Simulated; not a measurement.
5 guesses for BiSb3O2 and where they end

Method: DFT PBE, scalar-relativistic, plane waves, PAW. Settings: cutoff 420 eV, Γ-centred meshes spaced at most about 0.3 Å⁻¹, and about 0.25 Å⁻¹ or finer for metals (2π included), Gaussian smearing. No spin polarisation in the final relaxations.

Each guess was relaxed in cell and atoms at zero pressure, within the symmetry of its start. These are static total energies at zero pressure. Coordination counts O atoms around Bi and Sb (those within 1.25 times the shortest such distance or 1.15 times the sum of covalent radii; a plus sign parts nearer from farther groups; the shortest distance is added where it is long for a bond; a slash parts the counts of unlike sites).

```
guess      made from  start group  V start (Å³/atom)  end group  V end (Å³/atom)             coordination at the end  gap on mesh (eV)  E over the lowest end (meV/atom)
    1   DyB2Rh3 type       P6/mmm               22.3     P6/mmm             20.9    Bi 6 from 3.7 Å, Sb 4 from 2.5 Å                 0                               292
    2   CsAu3S2 type        P-3m1               24.5      P-3m1             21.8               Bi 6 from 3.8 Å, Sb 2                 0                               281
    3  Er2Mg3Ru type       P4/mmm               28.9          ?                ?                                   ?                 ?                                 ?
    4    random cell       P4/mmm               45.8     P4/mmm             34.9  Bi 2, Sb 4 from 3.1 Å/8 from 4.2 Å                 0                               947
    5  NaSn2Pd3 type         P6mm               23.6     P6/mmm             25.0            Bi 6+12 from 4.3 Å, Sb 2                 0                                 0
```

Guess 3 as it starts:

```
Sb Bi O
1.0
     3.59840    0.00000    0.00000
     0.00000    3.59840    0.00000
     0.00000    0.00000   13.39036
Sb Bi O
3 1 2
Direct
  0.00000 0.00000 0.66477
  0.00000 0.00000 0.33523
  0.50000 0.50000 0.50000
  0.00000 0.00000 0.00000
  0.50000 0.50000 0.86814
  0.50000 0.50000 0.13186
```

Question: Predict the end of this guess and its energy over the lowest end.

Answer: It ends in space group P4/mmm (No. 123), with a = 3.129 Å, c = 12.479 Å, 20.4 Å³/atom and no gap. It lies 279 meV/atom over the lowest end, above guess 5 and within the noise of guess 2. Counting O atoms around Bi and Sb, this end has Bi 8 from 2.6 Å, Sb 4 from 3.1 Å/2+8 from 4.9 Å and the lowest (guess 5) has Bi 6+12 from 4.3 Å, Sb 2.

```cif
data_structure
_symmetry_space_group_name_H-M 'P4/mmm'
_symmetry_Int_Tables_number 123
_cell_length_a 3.1292
_cell_length_b 3.1292
_cell_length_c 12.4795
_cell_angle_alpha 90.000
_cell_angle_beta 90.000
_cell_angle_gamma 90.000
_cell_volume 122.20
loop_
_atom_site_label
_atom_site_type_symbol
_atom_site_symmetry_multiplicity
_atom_site_Wyckoff_symbol
_atom_site_fract_x
_atom_site_fract_y
_atom_site_fract_z
_atom_site_occupancy
Sb1 Sb 2 g 0.00000 0.00000 0.71630 1
Sb2 Sb 1 d 0.50000 0.50000 0.50000 1
Bi1 Bi 1 a 0.00000 0.00000 0.00000 1
O1 O 2 h 0.50000 0.50000 0.89435 1
```

Energies over the elements count from the elements' standard structures at the same level (O₂ as a molecule), with no fitted energy shifts.

Question: Is the lowest end bound against the elements?

Answer: Yes: its formation energy is −0.34 eV/atom. Whether it is stable depends on the other phases of the system, which aren't compared here.

For metals, differences of a few meV/atom aren't resolved. No dispersion correction is applied, so the spacing and binding between layers, chains or molecules are poorly described (P4/mmm at 34.9 Å³/atom), and this can change margins and order among such cells. These runs have no spin–orbit coupling, which can matter for Bi and Sb. A magnetic state wasn't ruled out in cells without spin, among them P4/mmm at 34.9 Å³/atom. Cells relaxed within their symmetry can be saddle points. A lower structure may well exist outside this small set. Some types were kept out of the candidates beforehand, so the set may lack a known form.

Cost: 5 of the runs behind this (PBE cell relaxation; inputs of 6 atoms) took 73 s to 4.5 min of wall time each (median 3.2 min), on one thread of Intel Xeon Platinum 8488C (Sapphire Rapids). Launch command: `dft run input.yaml --threads 1 --pin off --max-ram 2560MiB --backend cpu --events-out ev --progress --plain --runs-dir out`. The hosts were shared, and the program was a development build.
